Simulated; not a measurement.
Level of theory: DFT PBE, scalar-relativistic, plane waves, PAW. All cells share a 420 eV cutoff and Γ-centred k meshes spaced at most about 0.3 Å⁻¹ (about 0.25 or finer for metals, 2π included). Spin is collinear.

Each guess is relaxed in cell and atoms at zero pressure, on a coarse mesh first where it starts far from rest and then on a converged one. The steps can't lower the symmetry of the start, but it can rise. Energies are static (0 K, no zero-point motion).

Two unrelaxed guesses for RuBrCl3:

A. (collinear spin from parallel moments)

```
Ru Br Cl
1.0
     4.85021    0.00000    0.00000
     0.00000    4.85021    0.00000
     0.00000    0.00000    4.85021
Ru Br Cl
1 1 3
Direct
  0.00000 0.00000 0.00000
  0.50000 0.50000 0.50000
  0.50000 0.00000 0.00000
  0.00000 0.50000 0.00000
  0.00000 0.00000 0.50000
```

B. (collinear spin from parallel moments)

```
Ru Br Cl
1.0
     4.63340    0.00000    0.00000
     0.00000    4.63340    0.00000
     0.00000    0.00000    5.86974
Ru Br Cl
1 1 3
Cartesian
  2.3167 2.3167 3.9034
  0.0000 0.0000 0.0000
  0.0000 2.3167 2.9349
  2.3167 0.0000 2.9349
  2.3167 2.3167 0.6316
```

Question: Where do they end, and which end is lower?

Answer: B ends lower, by 74 meV/atom. A: Pm-3m at 22.8 Å³/atom → Pm-3m (cubic perovskite type) at 21.9 Å³/atom; B: P4mm at 25.2 Å³/atom → P4mm at 29.6 Å³/atom. Counting Br or Cl atoms around Ru (for each partner element, those within 1.25 times its shortest distance or 1.15 times the sum of covalent radii, where it is the nearest in units of that sum or under 1.3), the end of A has Ru 6 and the end of B has Ru 5. End of A. Conventional cell: a = 4.786 Å. Around Ru lie 6 Cl at 2.39 Å; around Br lie 12 Cl at 3.38 Å (long contacts); Cl is surrounded by 2 Ru at 2.39 Å, 4 Br at 3.38 Å and 8 Cl at 3.38 Å. End of B. Conventional cell: a = 4.545 Å, c = 7.166 Å. Around Ru lie 1 Cl at 2.20 Å and 4 Cl at 2.34 Å; around Cl on a site of symmetry 2mm lie 2 Ru at 2.34 Å; Br has 4 Cl at 3.33 Å (long contacts); 1 more site not described.

Ends held by symmetry can be saddle points. Weakly bound directions are ill-defined at this level, which has no dispersion term (P4mm), and this can change margins and order among such cells. Another magnetic order may lie lower.
